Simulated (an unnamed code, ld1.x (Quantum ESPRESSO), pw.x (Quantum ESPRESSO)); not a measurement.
**Ir: does the TM potential hold in the solid?**

ld1.x (Quantum ESPRESSO) 7.5 input, shortened:

```
&input
   title='Ir', zed=77., rel=1, dft='PBESOL', iswitch=3,
   config='[Xe] 4f14 5d7 6s2 6p0'
 /
 &inputp
   pseudotype=2, tm=.true., lloc=2,
   nlcc=.true., new_core_ps=.true., rcore=1.10
 /
3
6S  1  0   2.00   0.00  1.75  1.75  0.0
6P  2  1   0.00   0.00  2.60  2.60  0.0
5D  3  2   7.00   0.00  1.45  1.45  0.0
 &test
   configts(1)='5d7 6s2 6p0'
 /
```

Atomic tests: cutoffs needed: 40 Ry and 90 Ry (the cutoffs (Ry, on a coarse ladder) from which the occupation-weighted sum of valence levels, in a spherical-Bessel basis at the reference potential, stays within 10 and 1 mRy of its value at 400 Ry); ghost test: ghost states, extra bound levels that the all-electron valence spectrum of the same l lacks: s at -38.3 eV, p at -8.4 eV; a true bound ghost makes a file unfit for plane-wave use (spherical-Bessel basis up to 400 Ry, 20 bohr box); configuration tests: 1 of 7 tests not solved or not reliable.

Crystal test: sc Ir in pw.x 7.5, no spin, 13³ k-points, Fermi–Dirac smearing 0.01 Ry, cutoffs 110/440 Ry. The reference is all-electron LAPW (unnamed code) with the same functional, mesh and smearing; V0 and B0 come from Birch–Murnaghan fits to the pressures at five volumes. Errors are pseudo minus all-electron; Δ is the rms difference of the E(V) curves that follow from these fits, minima aligned, over ±6 % about the mean V0. Mesh and smearing are coarse, so the numbers serve the comparison and aren't converged zero-temperature values; the lattice is a test structure that the element need not adopt.

All-electron: a0 = 2.543 Å (V0 = 16.45 Å³/atom), B0 = 272.9 GPa.

Question: How far does the potential miss the all-electron equation of state?

Answer: mean pressure error (GPa): -20.45. The pressure does not cross zero within the volumes sampled, so no fit is given. The largest radius (2.60 bohr) exceeds half the bond length (2.40 bohr), so the spheres overlap, which is one possible source of error among others. This is a poor potential for the solid. Note: ghost states, extra bound levels that the all-electron valence spectrum of the same l lacks: s at -38.3 eV, p at -8.4 eV. A true bound ghost makes a file unfit for plane-wave use. Atomic configuration tests: 1 of 7 tests not solved or not reliable.

```json
{"V (Å³/atom)": "15.474", "P all-electron (GPa)": "19.42", "P pseudo (GPa)": "-3.93"}
{"V (Å³/atom)": "15.881", "P all-electron (GPa)": "10.47", "P pseudo (GPa)": "-11.19"}
{"V (Å³/atom)": "16.288", "P all-electron (GPa)": "2.75", "P pseudo (GPa)": "-17.48"}
{"V (Å³/atom)": "16.695", "P all-electron (GPa)": "-3.91", "P pseudo (GPa)": "-22.93"}
{"V (Å³/atom)": "17.102", "P all-electron (GPa)": "-9.65", "P pseudo (GPa)": "-27.65"}
```

Question: At the middle volume, how do free energy and pressure move when the wave cutoff is lowered (ecutrho kept at four times it)?

Answer:

| cutoff (Ry) | shift of F (meV/atom) | shift of P (GPa) |
| --- | --- | --- |
| 50 | +137.5 | -4.50 |
| 66 | +48.7 | -0.75 |
| 88 | +14.5 | +0.64 |

The run at the middle volume (84 k-points, 11 iterations) took about 13 s on one core of a shared host (Neoverse-V2, 32 threads, 247 GiB, load 12).
